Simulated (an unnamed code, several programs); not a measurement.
InSb (wurtzite), relaxed with PBE in the unnamed code (plane waves, PAW): space group P6_3mc (No. 186), hexagonal; a = 4.684 Å, c = 7.700 Å in the conventional setting, 36.58 Å³ an atom. In has 4 Sb at 2.87–2.88 Å; Sb has 4 In at 2.87–2.88 Å. The cell was then scaled with its shape and fractional coordinates held, which makes it stiffer than a relaxed compression. These are computed values for a spin-unpolarised cell that may be hypothetical; none is a measurement.

| V (Å³/atom) | E (meV/atom) |
| --- | --- |
| 34.383 | 16.54 |
| 36.578 | 0.00 |
| 37.675 | 3.73 |
| 38.773 | 13.76 |

**Question.** Pass a cubic E = c₀ + c₁u + c₂u² + c₃u³, with u = V − 36.852 Å³, through these points.

**Answer.** c₀ = 0.27, c₁ = +1.832, c₂ = 3.012, c₃ = -0.1616 (meV and Å³).

**Question.** Where is the minimum, and what bulk modulus follows?

**Answer.** dE/du = 0 at u = -0.297, so V₀ = 36.55 Å³. B = V₀ d²E/dV² = 36.55 × (2c₂ + 6c₃u) = 36.55 × 6.311 = 231 meV/Å³, and 1 meV/Å³ is 0.16022 GPa: 37 GPa. A third-order Birch-Murnaghan fit to all five points gives 36.55 Å³ and 37 GPa.

**Question.** Predict the energy and the pressure at the withheld volume, 35.481 Å³.

**Answer.** With u = -1.371: E ≈ 3.84 meV and P = −dE/dV ≈ +1.18 GPa. The run gives 3.79 meV and, from its stress, +1.17 GPa.

Cost: 5 of the runs behind this (PBE single point; inputs of 4 atoms) needed 4.4 to 4.8 s of wall time each (median 4.6 s), on 2 threads of Arm Neoverse V1. Launch command: `dft run input.yaml --threads 2 --pin off --max-ram 2764MiB --backend cpu --events-out ev --progress --plain --runs-dir out`. The hosts were shared, and the unnamed code was a development build.
